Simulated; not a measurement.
All numbers below come from an electronic-structure code, DFT PBE, scalar-relativistic, plane waves, PAW. All cells share a 420 eV cutoff and Γ-centred k meshes spaced at most about 0.3 Å⁻¹ (2π included). No spin polarisation.

All energies are static (0 K, no zero-point motion).

Two forms of ScAl₂N₃ were relaxed alike.

A.

Space group Cmc2_1 (No. 36). a = 9.876 Å, b = 5.680 Å, c = 5.023 Å, α = 90.00°, β = 90.00°, γ = 90.00°
```csv
atom,site,symmetry,x,y,z
Sc,4a,m..,0.0000,0.3223,0.5214
Al,8b,1,0.6712,0.6645,0.0051
N,8b,1,0.6809,0.6516,0.6266
N,4a,m..,0.0000,0.3091,0.0902
```

B.

Space group P6_3mc (No. 186). a = 3.254 Å, b = 3.254 Å, c = 15.584 Å, α = 90.00°, β = 90.00°, γ = 120.00°
```tsv
atom	site	symmetry	x	y	z
Sc	2b	3m.	0.6667	0.3333	0.4977
Al	2b	3m.	0.6667	0.3333	0.1720
Al	2b	3m.	0.6667	0.3333	0.8285
N	2b	3m.	0.6667	0.3333	0.2948
N	2b	3m.	0.6667	0.3333	0.6365
N	2b	3m.	0.6667	0.3333	0.9504
```

Task: Which form is favoured at zero pressure, and by what margin per atom?

Result: A is lower, by 61 meV/atom. A has Sc and Al ordered on wurtzite sites, space group Cmc2_1 (No. 36), 11.7 Å³/atom and a gap of 2.99 eV on its mesh; B has Sc and Al ordered on wurtzite sites, space group P6_3mc (No. 186), 11.9 Å³/atom and a gap of 3.22 eV. In A, Sc has 4 N at 2.10–2.17 Å, 1 N at 2.86 Å, 8 Al at 3.09–3.25 Å and 2 Sc at 3.22 Å; Al has 4 N at 1.90–1.93 Å, 4 Sc at 3.09–3.25 Å, 6 Al at 3.11–3.24 Å and 1 N at 3.12 Å; N on a site of symmetry 1 has 3 Al at 1.90 Å and 1 Sc at 2.10 Å; 1 more site not described. In B, Sc has 3 N at 2.02 Å and 1 N at 2.16 Å; Al on its first site has 4 N at 1.91–1.96 Å; N on its first site is surrounded by 4 Al at 1.91–1.95 Å; 3 more sites not described. Both come from invented guesses.

Kohn–Sham gaps at this level usually fall short of measured ones. Cells relaxed within their symmetry can be saddle points.
